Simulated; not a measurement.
input.yaml

```yaml
crystal:
  lattice:
    - [3.6147819873, 0.0, 0.0]
    - [-1.8073909936, 3.1304930302, 0.0]
    - [0.0, 0.0, 2.2346683181]
  atoms:
    - { symbol: Be, position: [1.0, 0.0, 0.0] }
    - { symbol: Be, position: [0.3333333333, 0.6666666667, 0.5] }
    - { symbol: Be, position: [0.6666666667, 0.3333333333, 0.5] }
hamiltonian:
  xc: blyp
  pseudopotentials:
    kind: paw
    paw:
      Be: "pseudopotentials/Be.paw"
basis:
  ecutwfc: 420
  fft_grid_basis: typed
kpoints:
  mp_grid: { grid: [12, 12, 16], shift: [0, 0, 0] }
magnetization:
  spin_polarized: false
scf:
  occupations: { method: fermi_dirac, width: 0.1 }
  lower_state_search: "off"
output:
  stress: true
```

Terminal output

```
Engine: dft, x86_64-unknown-linux-gnu
Pseudopotentials: kind: paw
Pseudopotential: Be, paw, valence charge 2, recommended cutoff 420 eV (normal) 
Functional definition: BLYP
  parameter beta = 0.0042
  parameter a = 0.04918
  parameter b = 0.132
  parameter c = 0.2533
  parameter d = 0.349
  exchange = b88_x(beta = beta)
  correlation = lyp_c(a = a, b = b, c = c, d = d)
Crystal: 3 atoms, lattice volume = 25.288 Å³
Basis set: ecut = 420 eV, 499 PW (Γ), exchange–correlation on 50×50×30 points (8 copies of the dense FFT grid, shifted against one another)
Bands: 7, of which v1, the nominal top of the filled ones, is band 3 counted from 1 (2 counted from 0)
Symmetry: 24 space group operations
Space group: P6/mmm (ITA 191), of the structure as read, at distance tolerance 2.9e-5 Å
k-points: 171 of 2304
Non-local potential: Be, projectors of the file, l = 0: 2, l = 1: 2, l = 2: 1
PAW form: soft (Blöchl's): semilocal exchange-correlation on the pseudo side does not see the compensation charge
PAW frozen core: Be, regenerated for the run's functional, and the local potential with it (the file was generated under x = pbe(κ = 0.804, μ = 0.2195149727645171), c = pbe(β = 0.06672455060314922))
PAW one-centre angular grid: Be, 110 points (default); XC on 64 Gauss nodes
Initial density: superposition of atomic densities (neutral atoms: chi_scale 0, normalization atom), corrected by the library's trained network
Initial wavefunctions: pseudopotential atomic-orbital guess
Functional: x = b88, c = lyp
SCF iter   1: F=—  HF=-278.042868 eV  |F-HF|=—  |Δ(HF+E_count)|=         —  Δρ=3.18e-3  dr2=1.99e-3  ethr=1.77e-3  ⟨swp⟩=5.6  Hψ=9395  notcnv=0
SCF iter   2: F=—  HF=-278.042484 eV  |F-HF|=—  |Δ(HF+E_count)|=   3.83e-4  Δρ=2.00e-3  dr2=7.92e-4  ethr=3.31e-5  ⟨swp⟩=1.0  Hψ=2573  notcnv=0
SCF iter   3: F=—  HF=-278.042470 eV  |F-HF|=—  |Δ(HF+E_count)|=   1.46e-5  Δρ=8.14e-5  dr2=1.00e-6  ethr=1.32e-5  ⟨swp⟩=2.0  Hψ=1676  notcnv=0
SCF iter   4: F=—  HF=-278.042459 eV  |F-HF|=—  |Δ(HF+E_count)|=   1.09e-5  Δρ=1.10e-5  dr2=3.36e-8  ethr=1.67e-8  ⟨swp⟩=2.0  Hψ=1726  notcnv=0
iter 5 did not close the SCF: its close was put off for the readings that it lacked (scf_convergence_deferred on its scf_iter line)
SCF iter   5: F=-278.042459 eV  HF=-278.042459 eV  |F-HF|=1.53e-9  |Δ(HF+E_count)|=   1.06e-8  Δρ=3.41e-6  dr2=4.47e-9  ethr=5.61e-10  ⟨swp⟩=2.4  Hψ=1739  notcnv=0
SCF iter   6: F=-278.042459 eV  HF=-278.042459 eV  |F-HF|=3.04e-10  |Δ(HF+E_count)|=  3.60e-10  Δρ=9.57e-7  dr2=1.07e-10  ethr=7.44e-11  ⟨swp⟩=1.3  Hψ=3461  notcnv=0
SCF 1 converged in 6 iterations: F = -278.042459 eV  dr2 = 1.07e-10
SCF converged after 6 iterations
Free energy (F): -278.042459 eV
Harris-Foulkes:  -278.042459 eV  (|F-HF|=3.04e-10)
Internal energy: -278.023156 eV  (E = F + TS)
E sigma→0 (E₀):  -278.032807 eV
Entropy (-TS):   -0.019303 eV (-6.434 meV/atom)
Fermi energy:    8.504525 eV
--- Per-component energies (eV) ---
  E_band       = 19.211653
  E_kinetic    = 61.161526
  E_local      = 6.606108  (includes V_loc(G=0)·N_el)
  E_nonlocal   = 14.029423
  E_hartree    = 0.097808
  E_xc         = -55.773402
  E_vxc        = -57.982611  (∫ρ·V_xc dr)
  E_paw        = -181.748660  (= ΣΔE_a)
  E_vpaw       = -4.798411  (= ΣTr[D̂ρ^β])
  E_aug_tail   = -0.000002  (compensation charges beyond the density's cutoff)
  E_ewald      = -122.395732
  E_core_change = -0.000225  (= ΣΔE_core)
  E_smearing   = -0.019303  (= −TS)
  E_closure    = 0.000000  (closes the sum)
  Σ components = -278.042459   (vs F -278.042459, Δ=0.00e0)
--- Stress (GPa, compression-positive) ---
       -4.741481      -0.000000       0.000000
       -0.000000      -4.741481       0.000000
        0.000000       0.000000      -2.680759
  P = ⅓ Tr σ = -4.0546 GPa (-40.546 kbar)
```

Cost: the BLYP equation of state behind this (3 atoms in its input) needed 0.59 s of wall time on 2 threads of Intel Xeon 6975P-C (Granite Rapids). The host was shared, so the time is rough. The program was a development build.
